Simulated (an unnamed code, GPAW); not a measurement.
# Sr₃AsN with GLLB-SC from a Python script

These are simulated results from GPAW 26.7.0, not measurements. The cell was built from a prototype and was relaxed with r2SCAN in plane waves (unnamed code). It may be hypothetical. All runs are without spin polarisation.

The symmetry is Pm-3m (No. 221, cubic); conventional cell a = 5.087 Å, 26.33 Å³ an atom. As has 12 Sr at 3.60 Å; N has 6 Sr at 2.54 Å; Sr has 2 N at 2.54 Å and 4 As at 3.60 Å.

GLLB-SC is a model potential. Its fundamental gap is the Kohn-Sham gap plus a derivative discontinuity, which the script evaluates at the band edges among the listed k points. Its total energy isn't variational and serves nothing here.

Input script:

```python
import json
from ase import Atoms
from gpaw import GPAW, PW, FermiDirac

atoms = Atoms(['As', 'N', 'Sr', 'Sr', 'Sr'],
              cell=[[5.08717242, 0.0, 0.0], [0.0, 5.08717242, 0.0], [0.0, 0.0, 5.08717242]],
              scaled_positions=[[0.0, 0.0, 0.0], [0.5, 0.5, 0.5], [0.5, 0.5, 0.0], [0.5, 0.0, 0.5], [0.0, 0.5, 0.5]],
              pbc=True)
calc = GPAW(mode=PW(400), xc='GLLBSC', kpts={'size': (4, 4, 4), 'gamma': True},
            occupations=FermiDirac(0.02), maxiter=100, legacy_gpaw=True, txt='gpaw.txt')
atoms.calc = calc
res = {'energy': atoms.get_potential_energy(force_consistent=True)}
res['electrons'] = calc.get_number_of_electrons()
res['k'] = calc.get_ibz_k_points().tolist()
res['levels'] = [calc.get_eigenvalues(kpt=i).tolist() for i in range(len(res['k']))]
points = [[0.0, 0.0, 0.0], [0.0, 0.5, 0.0], [0.5, 0.5, 0.0], [0.5, 0.5, 0.5]]
bands = calc.fixed_density(kpts=points, symmetry='off', nbands=round(res['electrons']) // 2 + 6, convergence={'bands': -2}, txt='bands.txt')
res['points'] = [bands.get_eigenvalues(kpt=i).tolist() for i in range(len(points))]
homo, lumo = bands.get_homo_lumo()
potential = calc.hamiltonian.xc.response.calculate_discontinuity_potential(homo, lumo)
res['discontinuity'] = bands.hamiltonian.xc.response.calculate_discontinuity(potential)
json.dump(res, open('results.json', 'w'))
print('free energy (eV):', round(res['energy'], 5))
```

Command: `python run.py`.

The log gpaw.txt, trimmed of paths, versions and times, then the last line on the terminal. An iter line gives the energy in eV and the logarithms of the changes of orbitals (plane waves alone) and density (c: converged):

```
___ ___ ___ _ _ _
 |   |   |_  | | | |

 | | | | | . | | | |

 |__ |  _|___|_____|  26.7.0
 |___|_|

Input parameters:
  kpts: {gamma: True,
         size: (4, 4, 4)}
  maxiter: 100
  mode: {ecut: 400.0,
         name: pw}
  occupations: {fixmagmom: False,
                name: fermi-dirac,
                width: 0.02}
  xc: GLLBSC

System changes: positions, numbers, cell, pbc, initial_charges, initial_magmoms

Initialize ...

species:
  As:
    name:    Arsenic
    Z:       33.0
    valence: 5
    core:    28
    charge:  0.0  # [|e|]
    compensation charges:
      type: gauss
      rc: 0.33  # [Å]
      lmax: 2
    cutoffs:
      filter: 1.87  # [Å]
      core: 2.96  # [Å]
    projectors
    | kind |    occ | energy [eV] | rcut [Å] |

    |------|--------|-------------|----------|

    |   4s |  2.000 |     -16.478 |    1.058 |

    |   4p |  3.000 |      -7.456 |    1.058 |

    |    s |        |      10.734 |    1.058 |

    |    p |        |      19.755 |    1.058 |

    |    d |        |       0.000 |    1.058 |

    Using partial waves for As as LCAO basis

  N:
    name:    Nitrogen
    Z:       7.0
    valence: 5
    core:    2
    charge:  0.0  # [|e|]
    compensation charges:
      type: gauss
      rc: 0.18  # [Å]
      lmax: 2
    cutoffs:
      filter: 1.11  # [Å]
      core: 0.96  # [Å]
    projectors
    | kind |    occ | energy [eV] | rcut [Å] |

    |------|--------|-------------|----------|

    |   2s |  2.000 |     -22.351 |    0.603 |

    |   2p |  3.000 |     -10.227 |    0.529 |

    |    s |        |       4.860 |    0.603 |

    |    p |        |      16.985 |    0.529 |

    |    d |        |       0.000 |    0.577 |

    Using partial waves for N as LCAO basis

  Sr:
    name:    Strontium
    Z:       38.0
    valence: 10
    core:    28
    charge:  0.0  # [|e|]
    compensation charges:
      type: gauss
      rc: 0.40  # [Å]
      lmax: 2
    cutoffs:
      filter: 2.39  # [Å]
      core: 1.82  # [Å]
    projectors
    | kind |    occ | energy [eV] | rcut [Å] |

    |------|--------|-------------|----------|

    |   4s |  2.000 |     -40.757 |    1.291 |

    |   5s |  2.000 |      -5.012 |    1.291 |

    |   4p |  6.000 |     -22.709 |    1.291 |

    |    p |        |       4.502 |    1.291 |

    |    d |        |       0.000 |    1.254 |

    Using partial waves for Sr as LCAO basis

Reference energy: -322266.202461  # eV

Spin-paired calculation

Convergence criteria:
 Maximum [total energy] change in last 3 cyles: 0.0005 eV / valence electron
 Maximum integral of absolute [dens]ity change: 0.0001 electrons / valence electron
 Maximum integral of absolute [eigenst]ate change: 4e-08 eV^2 / valence electron
 Maximum number of scf [iter]ations: 100
 (Square brackets indicate name in SCF output, whereas a 'c' in
 the SCF output indicates the quantity has converged.)

Symmetries present (total): 48

  ( 1  0  0)  ( 1  0  0)  ( 1  0  0)  ( 1  0  0)  ( 1  0  0)  ( 1  0  0)
  ( 0  1  0)  ( 0  1  0)  ( 0  0  1)  ( 0  0  1)  ( 0  0 -1)  ( 0  0 -1)
  ( 0  0  1)  ( 0  0 -1)  ( 0  1  0)  ( 0 -1  0)  ( 0  1  0)  ( 0 -1  0)

  ( 1  0  0)  ( 1  0  0)  ( 0  1  0)  ( 0  1  0)  ( 0  1  0)  ( 0  1  0)
[... 30 lines left out ...]
   0:     0.00000000    0.00000000    0.00000000          1/64
   1:     0.25000000    0.00000000    0.00000000          6/64
   2:     0.25000000    0.25000000    0.00000000         12/64
   3:     0.25000000    0.25000000    0.25000000          8/64
   4:     0.50000000    0.00000000    0.00000000          3/64
   5:     0.50000000    0.25000000    0.00000000         12/64
   6:     0.50000000    0.25000000    0.25000000         12/64
   7:     0.50000000    0.50000000    0.00000000          3/64
   8:     0.50000000    0.50000000    0.25000000          6/64
   9:     0.50000000    0.50000000    0.50000000          1/64

Wave functions: Plane wave expansion
  Cutoff energy: 400.000 eV
  Number of coefficients (min, max): 2373, 2440
  Pulay-stress correction: 0.000000 eV/Ang^3 (de/decut=0.000000)
  Using FFTW library
  ScaLapack parameters: grid=1x1, blocksize=None
  Wavefunction extrapolation:
    Improved wavefunction reuse through dual PAW basis

Occupation numbers: Fermi-Dirac:
  width: 0.0200  # eV

Eigensolver
   Davidson(niter=2)

Densities:
  Coarse grid: 24*24*24 grid
  Fine grid: 48*48*48 grid
  Total Charge: 0.000000

Density mixing:
  Method: separate
  Backend: msr1
  Linear mixing parameter: 0.05
  old densities: 10
  Width of damping distribution: 1.1
  Damping of long wavelength oscillations: 20

Hamiltonian:
  XC and Coulomb potentials evaluated on a 48*48*48 grid
  Using the GLLBSC Exchange-Correlation functional
  External potential:
    NoExternalPotential

XC parameters: GLLBSC functional being used consists of
  -----------------------------------------------------------------------
  | Weight | Module     | Description                                   |

  -----------------------------------------------------------------------
  |  1.000 | SCREENING  | GGA_X_PBE_SOL with 2 nearest neighbor stencil |

  |  1.000 | RESPONSE   | eps=0.0500 eV                                 |

  |  1.000 | XC         | GGA_C_PBE_SOL with 2 nearest neighbor stencil |

  -----------------------------------------------------------------------

Total number of cores used: 1

Number of atoms: 5
Number of atomic orbitals: 23
Number of bands in calculation: 23
Number of valence electrons: 40
Bands to converge: occupied

... initialized

Initializing position-dependent things.

Density initialized from atomic densities
Creating initial wave functions:
  23 bands from LCAO basis set

    .-----------.
   /|           |

  / |           |

 *  |           |

 |  |           |

 |Sr|   N       |

 |  .--Sr-------.
 | /           /
 |/     Sr    /
 As----------*
Positions:
   0 As     0.000000    0.000000    0.000000    ( 0.0000,  0.0000,  0.0000)
   1 N      2.543586    2.543586    2.543586    ( 0.0000,  0.0000,  0.0000)
   2 Sr     2.543586    2.543586    0.000000    ( 0.0000,  0.0000,  0.0000)
   3 Sr     2.543586    0.000000    2.543586    ( 0.0000,  0.0000,  0.0000)
   4 Sr     0.000000    2.543586    2.543586    ( 0.0000,  0.0000,  0.0000)

Unit cell:
           periodic     x           y           z      points  spacing
  1. axis:    yes    5.087172    0.000000    0.000000    24     0.2120
  2. axis:    yes    0.000000    5.087172    0.000000    24     0.2120
  3. axis:    yes    0.000000    0.000000    5.087172    24     0.2120

  Lengths:   5.087172   5.087172   5.087172
  Angles:   90.000000  90.000000  90.000000

Effective grid spacing dv^(1/3) = 0.2120

iter:   1   -32.472258
iter:   2   -29.322649   -0.74  -0.96
iter:   3   -22.969200   -0.27  -0.95
iter:   4   -23.218812   -1.26  -1.28
iter:   5   -23.548210   -0.97  -1.33
iter:   6   -22.355261   -1.63  -1.29
iter:   7   -21.736603   -1.32  -1.64
iter:   8   -21.954443   -2.23  -1.95
iter:   9   -22.162614   -2.11  -2.52
iter:  10   -21.973948   -2.97  -2.45
iter:  11   -21.920057   -3.15  -2.40
iter:  12   -21.945534   -3.96  -2.87
iter:  13   -21.925913   -4.06  -3.12
iter:  14   -21.939907c  -4.55  -3.00
iter:  15   -21.944344c  -5.15  -3.46
iter:  16   -21.942939c  -5.94  -3.56
iter:  17   -21.944972c  -5.85  -3.58
iter:  18   -21.946722c  -5.95  -3.58
iter:  19   -21.943661c  -6.03  -3.60
iter:  20   -21.941875c  -5.67  -3.59
iter:  21   -21.948374c  -5.03  -3.46
iter:  22   -21.944295c  -6.20  -3.65
iter:  23   -21.941637c  -5.93  -4.01c
iter:  24   -21.943298c  -6.65  -4.09c
iter:  25   -21.943610c  -6.92  -4.65c
iter:  26   -21.943363c  -7.15  -4.52c
iter:  27   -21.943180c  -7.49c -4.89c

Converged after 27 iterations.

Energy contributions relative to reference atoms: (reference = -322266.202461)

Kinetic:        +44.277932
Potential:      -28.200532
External:        +0.000000
XC:             -36.894525
Entropy (-ST):   -0.000000
Local:           -1.126055
SIC:             +0.000000
--------------------------
Free energy:    -21.943180
Extrapolated:   -21.943180

GLLBSC response reference energy: 5.02423 eV (from HOMO)

Showing only first 2 kpts
 Kpt  Band  Eigenvalues  Occupancy
  0    18      5.02416    2.00000
  0    19      5.02416    2.00000
  0    20      6.38827    0.00000
  0    21      6.38827    0.00000

  1    18      4.72600    2.00000
  1    19      4.72600    2.00000
  1    20      6.87475    0.00000
  1    21      6.91384    0.00000

Fermi level: 5.76628

Gap: 1.364 eV
Transition (v -> c):
  (s=0, k=0, n=19, [0.00, 0.00, 0.00]) -> (s=0, k=0, n=20, [0.00, 0.00, 0.00])
No difference between direct/indirect transitions

free energy (eV): -21.94318
```

The gap in the log is over the mesh alone; results.json adds the listed points. GLLB-SC gives a gap of 2.03 eV (1.364 eV Kohn-Sham over the listed points plus 0.668 eV discontinuity). On the same cell, plane-wave PBE (unnamed code, 6×6×6 k points and the special points) gives a gap of 0.47 eV and r2SCAN a gap of 0.80 eV; on shared hosts these took about 10 and 29 core-seconds on the 5-atom cell. Semilocal gaps usually lie below measured ones.

The runs are scalar-relativistic, without spin-orbit coupling.
